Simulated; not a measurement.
The elements of this relaxed trial crystal are hidden behind letters.

```
lattice vectors (Å)
  -4.0807    4.0807    2.5572
   4.0807   -4.0807    2.5572
   4.0807    4.0807   -2.5572
fractional positions
X 0.4363 0.2110 0.5949
X 0.3137 0.0390 0.9051
X 0.6161 0.8414 0.4051
X 0.5914 0.6863 0.7253
X 0.7890 0.3839 0.2253
X 0.1339 0.4086 0.0949
X 0.9610 0.8661 0.2747
X 0.1586 0.5637 0.7747
Z 0.7500 0.2500 0.5000
Z 0.0000 0.0000 0.0000
```

All numbers below come from an electronic-structure code, DFT PBE, scalar-relativistic, plane waves, PAW. Plane waves to 420 eV, an 8×8×8 mesh through Γ for the 10-atom cell and 0.10 eV Gaussian smearing; no spin polarisation.

| Property | Result |
| --- | --- |
| Space group | I4_1/a (No. 88) |
| Conventional cell | a = 8.161 Å, c = 5.114 Å |
| Volume per atom | 17.03 Å³ |
| Density | 2.40 g/cm³ |
| Energy over the elements | +0.14 eV/atom |
| Gap on the 8×8×8 mesh of the 10-atom cell | 0 eV (a metal) |

Energies are uncorrected and count from the elements' standard states at the same level.

Q: X is a p-block element of period 3 and Z is a p-block element of period 2. Which elements are they?

A: X = Si, Z = B, so the formula is Si4B. Density times volume gives a mean mass of 2.40 × 17.03/1.6605 = 24.6 u per atom, and this set has 24.6 u. Among the elements that the hints allow, noble gases aside, only these give it. Si has 1 B at 2.03 Å and 3 Si at 2.37–2.38 Å; B is surrounded by 4 Si at 2.03 Å.

A later test with randomly moved atoms came back to the same energy, though modes that don't fit the test's cell weren't probed.

Run times: of two of the runs behind this (PBE cell relaxation; inputs of 10 atoms), the shorter took 18 s of wall time and the longer 52 s, on one thread of Intel Xeon 6975P-C (Granite Rapids). Launch command: `dft run input.yaml --threads 1 --pin off --max-ram 2560MiB --backend cpu --events-out ev --progress --plain --runs-dir out`. The hosts were shared, and the program was a development build.
